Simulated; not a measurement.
**TaTi: what a guessed cell relaxes into**

Where does this trial cell of TaTi go when cell and atoms are let free?

Computed with an electronic-structure code (DFT PBE, scalar-relativistic, plane waves, PAW, unless a step's input says otherwise).

## Step 1: The starting structure

Symmetry: Cccm, No. 66, orthorhombic system. Conventional cell: a = 2.893 Å, b = 5.121 Å, c = 9.625 Å, α = 90.00°, β = 90.00°, γ = 90.00°. Ti (site symmetry 222) is surrounded by 4 Ta at 2.82 Å and 6 Ti at 2.89 to 2.94 Å. Around Ta (site symmetry 2/m) lie 4 Ti at 2.82 Å and 6 Ta at 2.89 to 2.94 Å.

Structure file:

```
Ti Ta
1.0
     1.44653   -2.56042    0.00000
     1.44653    2.56042    0.00000
     0.00000    0.00000    9.62454
Ti Ta
2 2
Direct
  0.50000 0.50000 0.25000
  0.50000 0.50000 0.75000
  0.00000 0.50000 0.00000
  0.50000 0.00000 0.50000
```

The start is the relaxed end of an invented cell (made as: random cell by space group and Wyckoff sites (P6/mmm, No. 191)), taken up again for a closer look.

## Step 2: A first look at the guess

Input file input.yaml:

```yaml
crystal:
  lattice:
    - [1.4465321, -2.5604191, 0.0]
    - [1.4465321, 2.5604191, 0.0]
    - [0.0, 0.0, 9.6245374]
  atoms:
    - { symbol: Ti, position: [0.5, 0.5, 0.25] }
    - { symbol: Ti, position: [0.5, 0.5, 0.75] }
    - { symbol: Ta, position: [0.0, 0.5, 0.0] }
    - { symbol: Ta, position: [0.5, 0.0, 0.5] }
basis:
  ecutwfc: 420
kpoints:
  mp_grid: { grid: [6, 6, 2] }
hamiltonian:
  xc: pbe
scf:
  occupations: { method: gaussian, width: 0.1 }
  lower_state_search: "off"
output:
  forces: true
  stress: true
  eigenvalues: true
```

Command:

```sh
$ dft run input.yaml --threads 1 --pin off --max-ram 3072MiB --backend cpu --events-out ev --progress --plain --runs-dir out
```

What it wrote, shortened:

```text
[...]
SCF converged after 6 iterations
Free energy (F): -24863.454884 eV
[...]
E sigma→0 (E₀):  -24863.438170 eV
Entropy (-TS):   -0.033428 eV (-8.357 meV/atom)
Fermi energy:    15.889304 eV
[...]
--- Forces (eV/Å), atoms counted from 1 ---
  atom   1  Ti     0.00000000     0.00000000     0.00000000
  atom   2  Ti     0.00000000     0.00000000    -0.00000000
  atom   3  Ta     0.00000000     0.00000000     0.00000000
  atom   4  Ta    -0.00000000     0.00000000     0.00000000
[...]
--- Stress (GPa, compression-positive) ---
        0.764370       0.000000       0.000000
        0.000000       0.147943       0.000000
        0.000000       0.000000       0.173385
  P = ⅓ Tr σ = 0.3619 GPa (3.619 kbar)
--- Band table (eV; the first three rows and the last of 26) ---
[...]
```

Run time: 3.1 s. Hardware: 1 thread of Arm Neoverse V2, shared host; peak memory 0.35 GiB.

The probe gives pressure 0.4 GPa, largest force 0.00 eV/Å, gap on this mesh none (metal). The relaxation goes to the converged mesh at once.

## Step 3: Spin check on a coarse mesh

Changes to input.yaml since step 2:

```diff
@@ -6,4 +6,4 @@
   atoms:
-    - { symbol: Ti, position: [0.5, 0.5, 0.25] }
-    - { symbol: Ti, position: [0.5, 0.5, 0.75] }
+    - { symbol: Ti, position: [0.5, 0.5, 0.25], spin: 1.0 }
+    - { symbol: Ti, position: [0.5, 0.5, 0.75], spin: 1.0 }
     - { symbol: Ta, position: [0.0, 0.5, 0.0] }
@@ -23 +23,4 @@
   eigenvalues: true
+  populations: true
+magnetization:
+  spin_polarized: true
```

Command:

```sh
$ dft run input.yaml --threads 1 --pin off --max-ram 3072MiB --backend cpu --events-out ev --progress --plain --runs-dir out
```

What it wrote, shortened:

```text
[...]
SCF converged after 20 iterations
Magnetization: 0.0000 μB (25.0000 up, 25.0000 down)
Absolute magnetization: 0.0000 μB (∫|ρ↑−ρ↓|, with the PAW one-centre terms)
Spin contamination: 0.0000 ħ² per cell (⟨S²⟩ above its minimum at these occupations)
Per-site moments (μB) at R_I (Å): [(7.010711949695605e-7, 1.163186571366994), (7.010711949915218e-7, 1.163186571366994), (1.5166441799704572e-6, 1.163186571366994), (1.516644179791249e-6, 1.163186571366994)]
Free energy (F): -24863.454884 eV
[...]
E sigma→0 (E₀):  -24863.438170 eV
Entropy (-TS):   -0.033428 eV (-8.357 meV/atom)
Fermi energy:    15.889314 eV
[...]
--- Forces (eV/Å), atoms counted from 1 ---
  atom   1  Ti     0.00000000     0.00000000     0.00000000
  atom   2  Ti     0.00000000     0.00000000     0.00000000
  atom   3  Ta    -0.00000000     0.00000000     0.00000000
  atom   4  Ta    -0.00000000     0.00000000     0.00000000
[...]
--- Stress (GPa, compression-positive) ---
        0.764349       0.000000       0.000000
        0.000000       0.148104       0.000000
        0.000000       0.000000       0.173388
  P = ⅓ Tr σ = 0.3619 GPa (3.619 kbar)
--- Band table (eV; the first three rows and the last of 52) ---
[...]
--- Löwdin populations: 4 sites ---
  site symbol       q [e]    m [muB]
     0     Ti     11.7086     0.0000
     1     Ti     11.7086     0.0000
     2     Ta     13.0739     0.0000
     3     Ta     13.0739     0.0000
  spilling = 0.008698 (of n_electrons = 50.000000)
```

Run time: 17 s. Hardware: 1 thread of Arm Neoverse V2, shared host; peak memory 0.4 GiB.

By site:

| atom | Löwdin electrons |
| --- | --- |
| Ti1 | 11.71 |
| Ti2 | 11.71 |
| Ta3 | 13.07 |
| Ta4 | 13.07 |

The Löwdin counts miss 0.44 of the 50 electrons, which the atomic orbitals do not span, so they are no charges.

The same cell is solved with trial moments on Ti. The largest site moment that stays is 0.00 μB and the cell's total 0.00 μB. The workflow keeps spin only above 0.25 μB on a site, so the next run goes without spin.

## Step 4: Relaxation on the finer mesh

Input file input.yaml:

```yaml
crystal:
  lattice:
    - [1.4465321, -2.5604191, 0.0]
    - [1.4465321, 2.5604191, 0.0]
    - [0.0, 0.0, 9.6245374]
  atoms:
    - { symbol: Ti, position: [0.5, 0.5, 0.25] }
    - { symbol: Ti, position: [0.5, 0.5, 0.75] }
    - { symbol: Ta, position: [0.0, 0.5, 0.0] }
    - { symbol: Ta, position: [0.5, 0.0, 0.5] }
basis:
  ecutwfc: 420
kpoints:
  mp_grid: { grid: [18, 18, 6] }
hamiltonian:
  xc: pbe
scf:
  occupations: { method: gaussian, width: 0.1 }
output:
  forces: true
  stress: true
  eigenvalues: true
relax:
  adjacent_minimum: "off"
  f_tol: 0.01
  max_steps: 80
  cell: { stress_tol: 0.05 }
```

Command:

```sh
$ dft run input.yaml --threads 1 --pin off --max-ram 3072MiB --backend cpu --events-out ev --progress --plain --runs-dir out
```

What it wrote, shortened:

```text
Warning: RAYON_NUM_THREADS=1 ignored (pool sized by the plan → 1); use --threads N
[...]
Pseudopotentials: kind: paw
Pseudopotential: Ti, paw, valence charge 12, recommended cutoff 420 eV (normal), Ti.paw
Pseudopotential: Ta, paw, valence charge 13, recommended cutoff 420 eV (normal), Ta.paw
Functional definition: PBE
[...]
Crystal: 4 atoms, lattice volume = 71.293 Å³
Basis set: ecut = 420 eV, 1389 PW (Γ), exchange–correlation on 40×40×144 points (8 copies of the dense FFT grid, shifted against one another)
Bands: 30, of which v1, the nominal top of the filled ones, is band 25 counted from 1 (24 counted from 0)
Symmetry: 8 space group operations
Space group: Cccm (ITA 66), of the structure as read, at distance tolerance 4.1e-5 Å
k-points: 364 of 1944
[...]
SCF iter   1: F=—  HF=-24863.531251 eV  |F-HF|=—  |Δ(HF+E_count)|=         —  Δρ=5.92e-3  dr2=2.18e-2  ethr=1.77e-3  ⟨swp⟩=4.1  Hψ=43376  notcnv=0
[...]
  atom   2  Ti     0.00000000     0.00000000    -0.00000000
  atom   3  Ta    -0.00000000     0.00000000     0.00000000
  atom   4  Ta     0.00000000     0.00000000     0.00000000
[...]
--- Stress (GPa, compression-positive) ---
        0.032843       0.000000       0.000000
        0.000000       0.005872       0.000000
        0.000000       0.000000       0.003139
  P = ⅓ Tr σ = 0.0140 GPa (0.140 kbar)
--- Band table (eV; the first three rows and the last of 364) ---
[...]
--- Relaxed structure (1 steps of the walk, 1 accepted, 1 SCFs on fresh bases) ---
  F+E_penalty+E_count = -24863.52747968 eV   max|allowed force component| = 2.776e-17 eV/Å   (the final SCF, on the basis selected at the relaxed cell)
  cell:  # Å, volume = 71.2933 Å³
    - [1.4465321, -2.5604191, 0.0]
    - [1.4465321, 2.5604191, 0.0]
    - [0.0, 0.0, 9.6245374]
  atoms:
    - { symbol: Ti, position: [0.5, 0.5, 0.24999999999999997] }
    - { symbol: Ti, position: [0.5, 0.5, 0.7499999999999999] }
    - { symbol: Ta, position: [2.7755575615628914e-17, 0.5, 0.0] }
    - { symbol: Ta, position: [0.5, 2.7755575615628914e-17, 0.49999999999999994] }
```

Wall time 99 s (1 thread of Arm Neoverse V2, shared host); peak memory 0.8 GiB.

The steps of the relaxation:

```csv
step,E - E(step 1) (eV/cell),largest force component (eV/Å),pressure (GPa),volume (Å³)
1,0.0000,0.0000,0.01,71.29
2,0.0000,0.0000,0.01,71.29
```

Step 1 is the start. Step 2 repeats the geometry before it on a plane-wave basis chosen anew for that cell, so its energy need not be comparable with the rows above.

Lengths and angles in the start's conventional setting:

|  | before | after | change |
| --- | --- | --- | --- |
| a (Å) | 2.893 | 2.893 | 0.0 % |
| b (Å) | 5.121 | 5.121 | 0.0 % |
| c (Å) | 9.625 | 9.625 | 0.0 % |
| volume (Å³/atom) | 17.82 | 17.82 | 0.0 % |
| shortest distance (Å) | 2.820 | 2.820 | 0.0 % |
| space group (0.01 Å) | Cccm | Cccm | same |

The run keeps the 8 symmetry operations of the start, so it could not have lowered the symmetry.

## Step 5: Changing settings: xc lda, ecutwfc left out

Changes to input.yaml since step 4:

```diff
@@ -10,4 +10,2 @@
     - { symbol: Ta, position: [0.5, 0.0, 0.5] }
-basis:
-  ecutwfc: 420
 kpoints:
@@ -15,3 +13,3 @@
 hamiltonian:
-  xc: pbe
+  xc: lda
 scf:
@@ -20,8 +18,3 @@
   forces: true
+  eigenvalues: true
   stress: true
-  eigenvalues: true
-relax:
-  adjacent_minimum: "off"
-  f_tol: 0.01
-  max_steps: 80
-  cell: { stress_tol: 0.05 }
```

Command:

```sh
$ dft run input.yaml --threads 1 --pin off --max-ram 3072MiB --backend cpu --events-out ev --progress --plain --runs-dir out
```

What it wrote, shortened:

```text
Warning: RAYON_NUM_THREADS=1 ignored (pool sized by the plan → 1); use --threads N
[...]
Pseudopotentials: kind: paw
Pseudopotential: Ti, paw, valence charge 12, recommended cutoff 420 eV (normal), Ti.paw
Pseudopotential: Ta, paw, valence charge 13, recommended cutoff 420 eV (normal), Ta.paw
Functional definition: SPW92
[...]
Crystal: 4 atoms, lattice volume = 71.293 Å³
Basis set: ecut = 420 eV, 1389 PW (Γ)
Bands: 30, of which v1, the nominal top of the filled ones, is band 25 counted from 1 (24 counted from 0)
Symmetry: 8 space group operations
Space group: Cccm (ITA 66), of the structure as read, at distance tolerance 4.1e-5 Å
k-points: 364 of 1944
[...]
SCF iter   1: F=—  HF=-24265.427427 eV  |F-HF|=—  |Δ(HF+E_count)|=         —  Δρ=9.33e-3  dr2=1.03e-1  ethr=1.77e-3  ⟨swp⟩=4.1  Hψ=43443  notcnv=0
[...]
SCF iter   6: F=-24265.413904 eV  HF=-24265.413904 eV  |F-HF|=4.20e-8  |Δ(HF+E_count)|=   6.61e-8  Δρ=8.17e-6  dr2=6.18e-8  ethr=2.00e-10  ⟨swp⟩=7.2  Hψ=42140  notcnv=0
[...]
SCF converged after 6 iterations
Free energy (F): -24265.413904 eV
[...]
E sigma→0 (E₀):  -24265.400722 eV
Entropy (-TS):   -0.026364 eV (-6.591 meV/atom)
Fermi energy:    15.564462 eV
[...]
--- Forces (eV/Å), atoms counted from 1 ---
  atom   1  Ti     0.00000000     0.00000000    -0.00000000
  atom   2  Ti     0.00000000     0.00000000     0.00000000
  atom   3  Ta     0.00000000     0.00000000     0.00000000
  atom   4  Ta    -0.00000000     0.00000000     0.00000000
[...]
--- Stress (GPa, compression-positive) ---
       -9.708678       0.000000       0.000000
        0.000000     -10.501526       0.000000
        0.000000       0.000000     -10.292588
  P = ⅓ Tr σ = -10.1676 GPa (-101.676 kbar)
--- Band table (eV; the first three rows and the last of 364) ---
[...]
```

Wall time 35 s (1 thread of Arm Neoverse V2, shared host); peak memory 0.75 GiB.

| run | ending | energy change | pressure (GPa) | gap (eV) | force (eV/Å) | cycles | time |
| --- | --- | --- | --- | --- | --- | --- | --- |
| step 4 | converged | - | 0.0 | 0.00 | 0.00 | - | 99 s |
| variant | converged | not comparable | -10.2 | 0.00 | 0.00 | 6 | 35 s |

Total energies don't compare across a change of functional; the pressure goes from 0.0 to -10.2 GPa. At this fixed cell a lower pressure means that this functional prefers a smaller volume than the reference.

## Step 6: Summary of results

| quantity | value |
| --- | --- |
| symmetry at the end (tolerance 0.05 Å) | space group Cccm (No. 66) |
| conventional cell | a = 2.893 Å, b = 5.121 Å, c = 9.625 Å, α = 90.00°, β = 90.00°, γ = 90.00° |
| volume | 17.82 Å³/atom |
| energy over the elements | +0.08 eV/atom |
| gap on the mesh | none (metal) |

In words: The space group Cccm (No. 66) is kept, at nearly the size of the first guess. With a positive formation energy it can't be a ground state. No finished test with a distortion of lower symmetry is shown, so the end may be a saddle point. The runs treat Ta without spin-orbit coupling. Other magnetic orders were not searched.
